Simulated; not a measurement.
Method: DFT PBE, scalar-relativistic, plane waves, PAW. Settings: cutoff 420 eV, Γ-centred meshes spaced at most about 0.3 Å⁻¹, and about 0.25 Å⁻¹ or finer for metals (2π included), Gaussian smearing. No spin polarisation.

Each guess is relaxed in cell and atoms at zero pressure, on a coarse mesh first where it starts far from rest and then on a converged one. The steps can't lower the symmetry of the start, but it can rise. Energies are static (0 K, no zero-point motion).

Two unrelaxed guesses for Ta₄Br:

A.

```
CELL_PARAMETERS angstrom
4.48737 0.00000 0.00000
0.00000 4.48737 0.00000
0.00000 0.00000 4.48737
ATOMIC_POSITIONS crystal
Ta 0.00000 0.50000 0.50000
Ta 0.50000 0.50000 0.00000
Ta 0.50000 0.00000 0.50000
Ta 0.00000 0.00000 0.00000
Br 0.50000 0.50000 0.50000
```

B.

```
CELL_PARAMETERS angstrom
-2.26039 2.26039 4.30611
2.26039 -2.26039 4.30611
2.26039 2.26039 -4.30611
ATOMIC_POSITIONS crystal
Ta 0.75561 0.75561 0.00000
Ta 0.50000 0.00000 0.50000
Ta 0.00000 0.50000 0.50000
Ta 0.24439 0.24439 0.00000
Br 0.00000 0.00000 0.00000
```

Problem. Do they relax into the same structure? If not, which is lower?

Solution. No. B ends lower, by 0.62 eV/atom. A: Pm-3m at 18.1 Å³/atom → Pm-3m at 20.5 Å³/atom; B: I4/mmm at 17.6 Å³/atom → I4/mmm at 19.6 Å³/atom. Counting Ta atoms around Br (those within 1.25 times the shortest such distance or 1.15 times the sum of covalent radii), the end of A and the end of B both have Br 6. End of A. Conventional cell: a = 4.683 Å. Ta on a site of symmetry 4/mmm is surrounded by 2 Br at 2.34 Å and 12 Ta at 3.31 Å; around Ta on a site of symmetry m-3m lie 12 Ta at 3.31 Å; around Br lie 6 Ta at 2.34 Å. End of B. Conventional cell: a = 5.018 Å, c = 7.779 Å. Ta on a site of symmetry 4mm is surrounded by 1 Br at 2.46 Å, 5 Ta at 2.87–2.89 Å, 4 Ta at 3.51 Å and 4 Ta at 3.69 Å; Ta on a site of symmetry mmm has 2 Br at 2.51 Å, 4 Ta at 2.89 Å and 8 Ta at 3.51–3.55 Å; around Br lie 6 Ta at 2.46–2.51 Å.

Ends held by symmetry can be saddle points. Neither end is the lowest form computed: that has space group I4/m (No. 87) and lies 0.30 eV/atom below the better end. Even the lowest of the cells shown lies +0.85 eV/atom against the elements. Spin–orbit coupling, which can matter for Ta, is left out. A magnetic state wasn't ruled out in cells without spin, among them I4/mmm, Pm-3m. Some candidate types were left out of the draw beforehand, so a known form may be missing.
